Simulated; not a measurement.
## 4 guesses for BeH2 and where they end

Computed with DFT PBE, scalar-relativistic, plane waves, PAW. Settings: cutoff 420 eV, Γ-centred meshes spaced at most about 0.3 Å⁻¹ (2π included), Gaussian smearing. No spin polarisation in the final relaxations.

Each guess was relaxed in cell and atoms at zero pressure, within the symmetry of its start. All energies are static (0 K, no zero-point motion). Coordination counts H atoms around Be (those within 1.25 times the shortest such distance or 1.15 times the sum of covalent radii).

```
guess                                                   made from  start group  V start (Å³/atom)  end group  V end (Å³/atom)  coordination at the end  gap on mesh (eV)  E over the lowest end (meV/atom)
    1                4-connected net, bridging atoms on its edges         Pmma                7.1          ?                ?                        ?                 ?                                 ?
    2  4-connected net, bridging atoms on its edges, bridges bent       C222_1                6.5     C222_1              8.1                     Be 4              5.49                                 0
    3  4-connected net, bridging atoms on its edges, bridges bent       P6_422                6.0     P6_422              8.7                     Be 4              6.00                                14
    4                4-connected net, bridging atoms on its edges         Cmme                7.1       Cmme              9.7                     Be 4              5.69                                 8
```

Guess 1 as it starts:

```yaml
crystal:
  lattice:
    - [7.28618, 0.00000, 0.00000]
    - [0.00000, 3.50128, 0.00000]
    - [0.00000, 0.00000, 5.02448]
  atoms:
    - { symbol: Be, position: [0.41309, 0.50000, 0.20188] }
    - { symbol: Be, position: [0.58691, 0.50000, 0.79812] }
    - { symbol: Be, position: [0.91309, 0.50000, 0.79812] }
    - { symbol: Be, position: [0.08691, 0.50000, 0.20188] }
    - { symbol: Be, position: [0.00000, 0.00000, 0.50000] }
    - { symbol: Be, position: [0.50000, 0.00000, 0.50000] }
    - { symbol: H, position: [0.50000, 0.50000, 0.00000] }
    - { symbol: H, position: [0.25000, 0.50000, 0.20188] }
    - { symbol: H, position: [0.45654, 0.25000, 0.35094] }
    - { symbol: H, position: [0.45654, 0.75000, 0.35094] }
    - { symbol: H, position: [0.75000, 0.50000, 0.79812] }
    - { symbol: H, position: [0.54346, 0.25000, 0.64906] }
    - { symbol: H, position: [0.54346, 0.75000, 0.64906] }
    - { symbol: H, position: [0.00000, 0.50000, 0.00000] }
    - { symbol: H, position: [0.95654, 0.25000, 0.64906] }
    - { symbol: H, position: [0.95654, 0.75000, 0.64906] }
    - { symbol: H, position: [0.04346, 0.25000, 0.35094] }
    - { symbol: H, position: [0.04346, 0.75000, 0.35094] }
```

Problem. Fill in the missing row: what does this guess relax into, and where does it rank?

Solution. It ends in space group Pmma (No. 51), with a = 9.227 Å, b = 4.315 Å, c = 4.433 Å, 9.8 Å³/atom and a gap of 1.59 eV; its coordination is Be 4. It lies 165 meV/atom over the lowest end, above guess 3 and so the highest of the set. Counting H atoms around Be, this end and the lowest (guess 2) both have Be 4.

```xyz
18
Lattice="9.2265 0.0000 0.0000 0.0000 4.3154 0.0000 0.0000 0.0000 4.4333" Properties=species:S:1:pos:R:3 pbc="T T T"
Be    3.5280    2.1577    0.9555
Be    5.6986    2.1577    3.4778
Be    8.1412    2.1577    3.4778
Be    1.0853    2.1577    0.9555
Be    0.0000    0.0000    2.2167
Be    4.6133    0.0000    2.2167
H     4.6133    2.1577    0.0000
H     2.3066    2.1577    0.1636
H     3.5966    1.0058    1.7657
H     3.5966    3.3095    1.7657
H     6.9199    2.1577    4.2697
H     5.6299    1.0058    2.6676
H     5.6299    3.3095    2.6676
H     0.0000    2.1577    0.0000
H     8.2099    1.0058    2.6676
H     8.2099    3.3095    2.6676
H     1.0166    1.0058    1.7657
H     1.0166    3.3095    1.7657
```

The zero of energy is the elements' standard structures at the same level (H₂ as a molecule); no fitted shifts are applied.

Problem. Is the lowest end bound against the elements?

Solution. Yes: its formation energy is −0.035 eV/atom. A negative formation energy is needed for stability but isn't enough: competing phases decide.

Kohn–Sham gaps at this level usually fall short of measured ones. With hydrogen, zero-point motion can shift formation energies by some tens of meV/atom. With atoms moved at random, C222_1 came back. Other cells relaxed within their symmetry can be saddle points; a later kick test found a lower structure for BeH2 P6_422. The part of the Crystallography Open Database at hand lists BeH2 in space group No. 72, which no cell shown has. Some types were kept out of the candidates beforehand, so the set may lack a known form.

Run times: 4 of the runs behind this (PBE cell relaxation; inputs of 9 to 18 atoms) took 7 to 41 s of wall time each, on one thread of various Arm Neoverse and Intel Xeon processors. Launch command: `dft run input.yaml --threads 1 --pin off --max-ram 2560MiB --backend cpu --events-out ev --progress --plain --runs-dir out`. The hosts were shared, and the program was a development build.
